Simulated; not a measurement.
Computed with DFT PBE, scalar-relativistic, plane waves, PAW. All cells share a 420 eV cutoff and Γ-centred k meshes spaced about 0.3 Å⁻¹ or finer (0.25 for metals, 2π included). No spin polarisation.

These are static total energies at zero pressure.

Two relaxed structures of La₂Te₃:

A.

```cif
data_structure
_symmetry_space_group_name_H-M 'P-4m2'
_symmetry_Int_Tables_number 115
_cell_length_a 4.4703
_cell_length_b 4.4703
_cell_length_c 9.0559
_cell_angle_alpha 90.000
_cell_angle_beta 90.000
_cell_angle_gamma 90.000
_cell_volume 180.97
loop_
_atom_site_label
_atom_site_type_symbol
_atom_site_symmetry_multiplicity
_atom_site_Wyckoff_symbol
_atom_site_fract_x
_atom_site_fract_y
_atom_site_fract_z
_atom_site_occupancy
La1 La 2 g 0.50000 0.00000 0.26306 1
Te1 Te 2 g 0.00000 0.50000 0.36519 1
Te2 Te 1 b 0.50000 0.50000 0.00000 1
```

B.

```cif
data_structure
_symmetry_space_group_name_H-M 'Immm'
_symmetry_Int_Tables_number 71
_cell_length_a 4.6209
_cell_length_b 6.3888
_cell_length_c 14.4209
_cell_angle_alpha 90.000
_cell_angle_beta 90.000
_cell_angle_gamma 90.000
_cell_volume 425.73
loop_
_atom_site_label
_atom_site_type_symbol
_atom_site_symmetry_multiplicity
_atom_site_Wyckoff_symbol
_atom_site_fract_x
_atom_site_fract_y
_atom_site_fract_z
_atom_site_occupancy
La1 La 4 i 0.00000 0.00000 0.65859 1
Te1 Te 2 d 0.00000 0.50000 0.00000 1
Te2 Te 4 j 0.00000 0.50000 0.68626 1
```

**Question.** Which is lower in energy, and by how much?

**Answer.** A is lower, by 30 meV/atom. A has space group P-4m2 (No. 115), 36.2 Å³/atom and a gap of 0.17 eV on its mesh; B has space group Immm (No. 71), 42.6 Å³/atom and a gap of 1.23 eV. Counting Te atoms around La (those within 1.25 times the shortest such distance or 1.15 times the sum of covalent radii), A has La 7 and B has La 6. The denser one is the lower, and pressure would at first widen the difference. In A, around La lie 7 Te at 3.27–3.37 Å; Te on a site of symmetry 2mm is surrounded by 5 La at 3.29–3.37 Å; Te on a site of symmetry -4m2 is surrounded by 4 La at 3.27 Å. In B, around La lie 6 Te at 3.22–3.25 Å; Te on a site of symmetry mmm is surrounded by 4 La at 3.25 Å; Te on a site of symmetry mm2 has 4 La at 3.22 Å. Both come from trial cells of a structure search.

These runs have no spin–orbit coupling, which can matter for Te. Kohn–Sham gaps at this level usually fall short of measured ones. The missing spin–orbit coupling can work the other way here. Small gaps are read on the mesh alone, and bands can cross between its points. With atoms moved at random, A came back. B had no clear such test and can be a saddle point.

Wall time of the runs, where recorded: PBE cell relaxation (2 runs, 5 atoms), 79 to 80 s each on one thread; PBE phonon run, 5.6 min on 3 threads. They ran on Intel Xeon 6975P-C (Granite Rapids). Launch command of the longest: `dft run input.yaml --threads 3 --pin off --max-ram 7680MiB --backend cpu --events-out ev --progress --plain --runs-dir out`. The times give a sense of scale, and aren't a controlled comparison. The hosts were shared, so the times are rough. The program was a development build.
